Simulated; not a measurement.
CaTiO3 (cubic perovskite): a single-point calculation in a PAW code (r2SCAN). The cell was relaxed with r2SCAN and then strained (uniaxial +1.0 % along z, other directions held), with the atoms relaxed again with r2SCAN; k points keep the names of the unstrained zone.

```yaml
crystal:
  lattice:
    - [3.8520182937, 0.0, 0.0]
    - [0.0, 3.8520182937, 0.0]
    - [0.0, 0.0, 3.8905384766]
  atoms:
    - { symbol: Ca, position: [0.0, 0.0, 0.0] }
    - { symbol: Ti, position: [0.5, 0.5, 0.5] }
    - { symbol: O, position: [0.5, 0.5, 0.0] }
    - { symbol: O, position: [0.5, 0.0, 0.5] }
    - { symbol: O, position: [0.0, 0.5, 0.5] }
kpoints:
  mp_grid: { grid: [6, 6, 6] }
  band_path:
    path: [[0.0, 0.0, 0.0], [0.0, 0.5, 0.0], [0.5, 0.5, 0.0], [0.5, 0.5, 0.5]]
    npoints: 1
hamiltonian:
  xc: r2scan
scf:
  occupations: { method: fixed }
  n_extra_bands: 5
output:
  forces: true
  stress: true
  eigenvalues: true
  write_density: true
  write_potential: true
  elf: true
  volumetric_format: npy
```

In the abridged output below, numbers in square brackets stand for lines, or ends of lines, that were taken out.
```
scf.n_extra_bands = 5 over 20 filled bands (N_el = 40.0): the run solves 25 bands
Functional definition: r2SCAN
Crystal: 5 atoms, lattice volume = 57.728 Å³
Basis set: ecut = 500 eV, 1427 PW (Γ)
Symmetry: 16 space group operations
Space group: P4/mmm (ITA 123)
k-points: 40 of 216
SCF converged after 8 iterations
Free energy (F): -6040.907045 eV
[1]
--- Forces (eV/Å), atoms counted from 1 ---
  atom   1  Ca      0.00000      0.00000      0.00000
  atom   2  Ti      0.00000      0.00000      0.00000
  atom   3  O       0.00000      0.00000      0.00000
  atom   4  O       0.00000      0.00000      0.00000
  atom   5  O       0.00000      0.00000      0.00000
--- Stress (GPa, compression-positive) ---
       -1.004704       0.000000       0.000000
        0.000000      -1.004704       0.000000
        0.000000       0.000000      -3.500942
  P = ⅓ Tr σ = -1.8368 GPa (-18.368 kbar)
--- Band table (eV; the first three rows and the last of 40) ---
[2]
```

The rows of the band table are 0: (0, 0, 0) = Γ, 1: (0, 0, 1/6), 2: (0, 0, 1/3), 39: (-1/2, -1/2, -1/2) = R.

**Question.** Fill in the blanks. They hold the Fermi energy and the band table.

**Answer.**
```
[1]
Fermi energy:    9.010209 eV
[2]
  k-point 0: bands = […, 7.7326, 7.7658, 7.7658, 8.5123, 8.5204, 8.5204, 11.2917, 11.2917, 11.3086, 13.7461, …]
  k-point 1: bands = […, 7.4399, 7.4399, 7.5270, 7.6986, 8.3958, 8.3958, 11.3491, 11.8454, 11.8454, 13.8488, …]
  k-point 2: bands = […, 6.5947, 6.8142, 6.8142, 7.1622, 8.2739, 8.2739, 11.4339, 12.7817, 12.7817, 13.8676, …]
  k-point 39: bands = […, 4.5462, 4.5462, 4.5814, 8.9844, 8.9844, 9.0102, 13.9453, 13.9453, 14.0011, 15.3697, …]
```
The trailing digits, and the zero of the energies, depend on the potentials and thresholds.

r2SCAN gives an indirect gap of 2.28 eV, from R to Γ; the least direct gap is 2.77 eV at Γ. With the atoms held, the mean pressure is -1.84 GPa (compression positive).

Command: `dft run input.yaml --threads 2 --pin off --max-ram 29491MiB --backend cpu --events-out ev --progress --plain --runs-dir out`. Wall time 4 s on 2 threads of AMD EPYC 7R13 Processor (Zen 3), on a shared host, load about 0.7 per core; peak host memory 0.52 GiB.

(Calculated; spin-unpolarised; the phase may be known or hypothetical.)
